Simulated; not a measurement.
Theory: DFT PBE, scalar-relativistic, plane waves, PAW. Settings: cutoff 420 eV, Γ-centred meshes spaced at most about 0.3 Å⁻¹, and about 0.25 Å⁻¹ or finer for metals (2π included), Gaussian smearing. No spin polarisation.

Each guess is relaxed in cell and atoms at zero pressure, on a coarse mesh first where it starts far from rest and then on a converged one. The steps can't lower the symmetry of the start, but it can rise. Energies are static (0 K, no zero-point motion).

Two unrelaxed guesses for Sc₃BN₂:

Guess 1.

Space group P6/mmm (No. 191). a = 4.859 Å, b = 4.859 Å, c = 4.992 Å, α = 90.00°, β = 90.00°, γ = 120.00°
```json
{"atom": "Sc", "site": "2d", "symmetry": "-6m2", "x": "0.3333", "y": "0.6667", "z": "0.5000"}
{"atom": "Sc", "site": "1b", "symmetry": "6/mmm", "x": "0.0000", "y": "0.0000", "z": "0.5000"}
{"atom": "B", "site": "1a", "symmetry": "6/mmm", "x": "0.0000", "y": "0.0000", "z": "0.0000"}
{"atom": "N", "site": "2c", "symmetry": "-6m2", "x": "0.3333", "y": "0.6667", "z": "0.0000"}
```

Guess 2.

Space group P6/mmm (No. 191). a = 4.933 Å, b = 4.933 Å, c = 4.128 Å, α = 90.00°, β = 90.00°, γ = 120.00°
```csv
atom,site,symmetry,x,y,z
Sc,3f,mmm,0.5000,0.0000,0.0000
B,1a,6/mmm,0.0000,0.0000,0.0000
N,2e,6mm,0.0000,0.0000,0.3391
```

**Question.** Do they relax into the same structure? If not, which is lower?

**Answer.** No. Guess 2 ends lower, by 0.43 eV/atom. Guess 1: P6/mmm at 17.0 Å³/atom → P6/mmm at 20.0 Å³/atom; Guess 2: P6/mmm at 14.5 Å³/atom → P6/mmm at 19.7 Å³/atom. Counting B or N atoms around Sc (for each partner element, those within 1.25 times its shortest distance or 1.15 times the sum of covalent radii, where it is the nearest in units of that sum or under 1.3), the end of guess 1 and the end of guess 2 both have Sc 2. The end of guess 2 holds N–N pairs (shortest 1.24 Å); in the end of guess 1 the shortest N–N distance is 3.32 Å. End of guess 1. Conventional cell: a = 5.748 Å, c = 4.204 Å. Around Sc on a site of symmetry -6m2 lie 2 N at 2.10 Å; B has 2 Sc at 2.10 Å; N is surrounded by 2 Sc at 2.10 Å; 1 more site not described. End of guess 2. Conventional cell: a = 5.943 Å, c = 3.871 Å. Around Sc lie 4 Sc at 2.97 Å, 2 B at 2.97 Å, 4 N at 3.25 Å, 2 Sc at 3.87 Å and 4 N at 3.92 Å; around B lie 2 N at 1.32 Å, 2 N at 2.55 Å and 6 Sc at 2.97 Å; around N lie 1 N at 1.24 Å, 1 B at 1.32 Å, 1 B at 2.55 Å, 1 N at 2.63 Å, 6 Sc at 3.25 Å, 2 N at 3.87 Å and 6 Sc at 3.92 Å.

Ends held by symmetry can be saddle points. Neither end is the lowest form computed: that has space group P6/mmm (No. 191) and lies 1.36 eV/atom below the better end. Even the lowest of the cells shown lies +0.83 eV/atom against the elements. Some structure types and database cells were kept out of the candidates from the start, so a known form may be missing.
